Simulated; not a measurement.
Charge transition levels of In started on a Si site next to an O vacancy in α-quartz SiO2

Supercell of 71 atoms (a = 9.902 Å, b = 9.902 Å, c = 10.886 Å, α = 90.00°, β = 90.00°, γ = 120.00°), the single k point (¼, ¼, ¼) without its symmetry partners, the program with PAW and plane waves, without spin–orbit coupling. Each charge state was relaxed with PBEsol; other functionals are single points on PBEsol atoms; where several starts ran, each row takes the lowest. The valence top and gap of the host come from its small cell on a dense mesh, with the band extrema sought between the mesh points, lined up by the mean potential. Energies hold the monopole and alignment terms (assumed dielectric constant 4.5) and put the Fermi level at the host's valence top.

PBEsol (host gap 5.72 eV):

```csv
charge,energy less that of q = +1 (eV),moment (μB),nearest atoms to the placed atom or the middle of the vacant sites (Å)
+1,0.000,0 (no spin),"O 1.96, O 1.99, O 2.00, O 2.33"
−1,4.600,0 (no spin),"O 2.02, O 2.04, O 2.05, Si 2.53"
```

(1) Where do the PBEsol transition levels lie? A level (q/q′) is [E(q′) − E(q)]/(q − q′).

HSE06 (host gap 7.67 eV):

```
charge  energy less that of q = +1 (eV)  moment (μB)  nearest atoms to the placed atom or the middle of the vacant sites (Å)
    +1                            0.000  0 (no spin)                                          O 1.96, O 1.99, O 2.00, O 2.33
    −1                            6.786  0 (no spin)                                         O 2.02, O 2.04, O 2.05, Si 2.53
```

(2) Where do the HSE06 transition levels lie? A level (q/q′) is [E(q′) − E(q)]/(q − q′).

Each state relaxed from few starts and may have missed a lower structure; the structure can change with the charge, also beyond the atoms listed.

Answers

(1) Among the charges computed, from the valence top: (+1/−1) at 2.30 eV, across charges that are missing here (it is a level only if those are never the lowest).

(2) Among the charges computed, from the valence top: (+1/−1) at 3.39 eV, across charges that are missing here (it is a level only if those are never the lowest).

Between the two computed charges, the positive one is favoured for a Fermi level in the lower part of the gap and the negative one above it, with the crossing somewhat below midgap in both functionals. Indium has one valence electron fewer than the silicon it replaces, while the missing oxygen leaves two electrons behind. The positive state is therefore best read as In(III) beside an emptied vacancy, with the oxygen at 2.33 Å only weakly bound.

Adding two electrons brings a silicon to 2.53 Å, close to the sum of the covalent radii. This suggests that the pair occupies an In–Si σ bond across the vacancy rather than an indium 5s lone pair, which also fits the only modest change in the short In–O distances. The crossing lies further from the valence top in HSE06, probably in large part because exact exchange lowers the oxygen 2p band edge. Whether indium and the vacancy attract each other remains open without energies for the separated defects.

Run times: 14 of the runs behind this needed 2.1 s to 23 min of wall time each (median 13 s), on 2 to 8 threads of Arm Neoverse V2 (where recorded), plus one NVIDIA GB200 or GB300 GPU for 9 of the runs. Among them: PBEsol single point (5 runs), 2.1 to 27 s each on 7 to 8 threads, plus one NVIDIA GB300 GPU for 3 of the runs; PBEsol relaxation (71 atoms), 15 s on one NVIDIA GB200 GPU, with 8 threads; HSE06 single point (7 runs), 3.9 s to 23 min each on 2 to 8 threads, plus one NVIDIA GB200 or GB300 GPU for 4 of the runs. The times give a sense of scale, and aren't a controlled comparison. Some machines were shared, so the times are rough. The program was a development build.
